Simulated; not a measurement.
## Structure relaxation of Cu2Sb3

Level of theory: DFT PBE, scalar-relativistic, plane waves, PAW. Cutoff 420 eV, Γ-centred k mesh, Gaussian smearing, no spin polarisation in the final step.

Cu2Sb3 was placed on the sites of a reported Mg3P2 cell (Pn-3m, No. 224), with Cu in place of P, Sb in place of Mg, at a guessed volume.

```
CELL_PARAMETERS angstrom
6.30349 0.00000 0.00000
0.00000 6.30349 0.00000
0.00000 0.00000 6.30349
ATOMIC_POSITIONS crystal
Cu 0.25000 0.25000 0.25000
Cu 0.25000 0.75000 0.75000
Cu 0.75000 0.75000 0.25000
Cu 0.75000 0.25000 0.75000
Sb 0.00000 0.50000 0.50000
Sb 0.00000 0.50000 0.00000
Sb 0.50000 0.00000 0.50000
Sb 0.00000 0.00000 0.50000
Sb 0.50000 0.00000 0.00000
Sb 0.50000 0.50000 0.00000
```

Cell and atoms relax at zero pressure; the relaxation can't lower the symmetry of the start.

Energies over the elements count from the elements' standard structures at the same level, with no empirical corrections.

(1) What does it relax into?

(2) What are its volume, energy, density and gap?

Results:

(1) It keeps Pn-3m (No. 224). Conventional cell: a = 6.320 Å. Cu is coordinated by 6 Sb at 2.74 Å; Sb is coordinated by 4 Cu at 2.74 Å and 4 Sb at 3.16 Å.

```cif
data_structure
_symmetry_space_group_name_H-M 'Pn-3m:1'
_symmetry_Int_Tables_number 224
_cell_length_a 6.3198
_cell_length_b 6.3198
_cell_length_c 6.3198
_cell_angle_alpha 90.000
_cell_angle_beta 90.000
_cell_angle_gamma 90.000
_cell_volume 252.41
loop_
_atom_site_label
_atom_site_type_symbol
_atom_site_symmetry_multiplicity
_atom_site_Wyckoff_symbol
_atom_site_fract_x
_atom_site_fract_y
_atom_site_fract_z
_atom_site_occupancy
Cu1 Cu 4 b 0.25000 0.25000 0.25000 1
Sb1 Sb 6 d 0.00000 0.50000 0.50000 1
```

(2) The volume per atom is 25.24 Å³, the density is 6.48 g/cm³ and the energy over the elements is 0.16 eV/atom. The gap on the 6×6×6 mesh is 0 eV (a metal).

The final run used a 6×6×6 mesh on its 10-atom cell and 0.10 eV smearing. For metals, differences of a few meV/atom aren't resolved. Spin–orbit coupling is left out. A structure relaxed within its symmetry needn't be a true minimum.

Cost: 2 runs of about 4.6 core-minutes in all, on Arm Neoverse N1 (shared hosts).